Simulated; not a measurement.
MgO (honeycomb monolayer) at its r2SCAN geometry, run in a plane-wave code at 3 levels of theory. Spin-unpolarised throughout. Whether this structure exists isn't addressed.

The r2SCAN input:
```yaml
crystal:
  lattice:
    - [3.2729196464, 0.0, 0.0]
    - [-1.6364598232, 2.8344315584, 0.0]
    - [0.0, 0.0, 24.6]
  atoms:
    - { symbol: Mg, position: [0.3333333333, 0.6666666667, 0.3333333333] }
    - { symbol: O, position: [0.6666666667, 0.3333333333, 0.3333333333] }
  periodic: [true, true, false]
kpoints:
  mp_grid: { grid: [12, 12, 1] }
  band_path:
    path: [[0.0, 0.0, 0.0], [0.5, 0.0, 0.0], [0.3333333333, 0.3333333333, 0.0]]
    npoints: 1
hamiltonian:
  xc: r2scan
scf:
  occupations: { method: fixed }
  n_extra_bands: 4
output:
  forces: true
  stress: true
  eigenvalues: true
```

Main results, then, where recorded, the levels near the gap in eV from the Fermi energy (columns number the bands from 0), one row a point of the path (Γ, M, K):
```
Crystal: 2 atoms, lattice volume = 228.211 Å³
Symmetry: 12 space group operations
Space group: P-6m2 (ITA 187)
```
```
Basis set: ecut = 500 eV, 5735 PW (Γ)
Bands: 12, of which v1, the nominal top of the filled ones, is band 8 counted from 1 (7 counted from 0)
k-points: 19 of 144 (time reversal used)
Free energy (F): -2497.156542 eV
Fermi energy:    -5.862330 eV
--- 2D stress c σ (N/m, compression-positive) ---
        0.029289       0.000000       0.000000
        0.000000       0.029289       0.000000
        0.000000       0.000000       0.000000
  P = ½ c Tr σ = 0.0293 N/m
```
```tsv
band_4	band_5	band_6	band_7	band_8	band_9	band_10
-16.302	-0.953	-0.289	-0.289	4.059	5.630	6.187
-15.848	-2.274	-0.505	-0.106	8.310	8.665	9.121
-15.792	-1.649	-1.517	0.000	9.520	9.943	10.036
```

r2SCAN gives an indirect gap of 4.06 eV, from K to Γ; the least direct gap is 4.35 eV at Γ.

Question: Another run on the same cell gave
```
Basis set: ecut = 420 eV, 4583 PW (Γ)
Bands: 12, of which v1, the nominal top of the filled ones, is band 8 counted from 1 (7 counted from 0)
k-points: 7 of 36 (time reversal used)
hybrid outer 1: dexx = +5.450e-3 eV, tail = 4.97e-5 eV
hybrid outer 2: dexx = +2.349e-7 eV, tail = 2.70e-8 eV, Δε = 6.27e-3 eV
Free energy (F): -2493.568346 eV
Fermi energy:    -6.967919 eV
--- 2D stress c σ (N/m, compression-positive) ---
       -0.088351       0.000000       0.000000
        0.000000      -0.088351       0.000000
        0.000000       0.000000       0.000000
  P = ½ c Tr σ = -0.0884 N/m
```
```tsv
band_4	band_5	band_6	band_7	band_8	band_9	band_10
-16.827	-0.990	-0.341	-0.341	5.569	6.828	7.290
-16.339	-2.488	-0.594	-0.111	9.816	10.174	10.640
-16.280	-1.813	-1.691	0.000	11.050	11.495	11.657
```
Which level of theory and mesh gave it?

Answer: It is PBE0, judged by the exchange loop and the size of the gap (a near hybrid could fit too), on 6×6×1; the blocks that differ from the first input, but for the band path:
```yaml
kpoints:
  mp_grid: { grid: [6, 6, 1] }
hamiltonian:
  xc: pbe0
```
With PBE0 the valence top lies at K and the conduction bottom at Γ, 5.57 eV higher; the smallest vertical gap, at Γ, is 5.91 eV. The mean stress, -0.1 N/m, is small, and the program warns that its thresholds are loose for a hybrid's stress.

r2SCAN0. Against the first input these blocks differ (the band path and keys that only write files left aside):
```yaml
kpoints:
  mp_grid: { grid: [6, 6, 1] }
hamiltonian:
  xc: r2scan0
```

```
Basis set: ecut = 500 eV, 5735 PW (Γ)
Bands: 12, of which v1, the nominal top of the filled ones, is band 8 counted from 1 (7 counted from 0)
k-points: 7 of 36 (time reversal used)
Exchange kernel: α = 0.2500, full range, Wigner–Seitz truncation, v(0) = 13887.4001 eV·Å³, q-mesh 6×6×1
hybrid outer 1: dexx = +2.057e-3 eV, tail = 2.95e-5 eV
hybrid outer 2: dexx = +1.815e-7 eV, tail = 4.22e-9 eV, Δε = 1.89e-3 eV
Free energy (F): -2496.558514 eV
Fermi energy:    -7.213489 eV
--- 2D stress c σ (N/m, compression-positive) ---
       -0.742373       0.000000       0.000000
        0.000000      -0.742373       0.000000
        0.000000       0.000000       0.000000
  P = ½ c Tr σ = -0.7424 N/m
```
```tsv
band_4	band_5	band_6	band_7	band_8	band_9	band_10
-17.432	-0.984	-0.339	-0.339	5.963	7.211	7.596
-16.950	-2.464	-0.587	-0.111	10.240	10.652	11.069
-16.891	-1.806	-1.657	0.000	11.506	11.973	12.109
```

r2SCAN0 gives an indirect gap of 5.96 eV, from K to Γ; the least direct gap is 6.30 eV at Γ. At this geometry r2SCAN0 finds -0.7 N/m, compression counted positive: its own equilibrium area is smaller. (The program warns that its thresholds are loose for a hybrid's stress.)

Small level splittings and stresses of the hybrids carry the error of their coarser meshes.

Totals of different functionals can't be compared.

The meshes of the hybrids are coarse, so their gaps aren't converged to the digits shown.

For some runs the program warns that the potential is rough where the density is thin, which bears on empty states near the vacuum.

Wall time of the runs with 2 atoms in the input: PBE band structure, 2.8 s on 2 threads; r2SCAN single point, 5.1 s on 2 threads; r2SCAN relaxation, 32 s on one NVIDIA H100 GPU, with 2 threads; r2SCAN0 single point, 35 s on one NVIDIA H100 GPU, with 2 threads; PBE0 single point, 58 s on one NVIDIA H100 GPU, with 2 threads; PBE relaxation, 71 s on one NVIDIA H100 GPU, with 2 threads. They ran on 2 threads of AMD EPYC 7R13 (Zen 3), plus one NVIDIA H100 GPU for 4 of the runs. Each time covers all that its run computed. The hosts were shared, so the times are rough. The program was a development build.
